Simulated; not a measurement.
## TlAgF₂ (P-3m1) at 4 levels of theory

One geometry, relaxed with PBE; plane waves with PAW potentials, scalar-relativistic unless the row names spin-orbit coupling. No spin polarisation but for the spin–orbit row. Gaps are the least over mesh and band path; pressure is positive in compression.

Space group P-3m1 (No. 164). a = 3.771 Å, b = 3.771 Å, c = 6.191 Å, α = 90.00°, β = 90.00°, γ = 120.00°
```json
{"atom": "Tl", "site": "1b", "symmetry": "-3m.", "x": "0.0000", "y": "0.0000", "z": "0.5000"}
{"atom": "Ag", "site": "1a", "symmetry": "-3m.", "x": "0.0000", "y": "0.0000", "z": "0.0000"}
{"atom": "F", "site": "2d", "symmetry": "3m.", "x": "0.3333", "y": "0.6667", "z": "0.2141"}
```

```csv
level,cutoff (eV),k mesh,gap (eV),pressure (GPa)
PBE,420,9×9×6,1.23,0.0
r2SCAN,500,9×9×6,1.63,-2.9
PBE with spin-orbit coupling,420,9×9×6,1.16,-0.2
PBEsol,420,9×9×6,1.11,-3.8
```

Spin-orbit coupling matters for the bands of heavy elements and enters only rows that name it.

The structure comes from a generated guess; another structure or a mixture of phases may lie lower.

Timing: 5 of the runs behind this (inputs of 4 atoms) took 13 to 49 s of wall time each (median 28 s), on one thread of Intel Xeon 6975P-C (Granite Rapids). The hosts were shared, and the program was a development build.
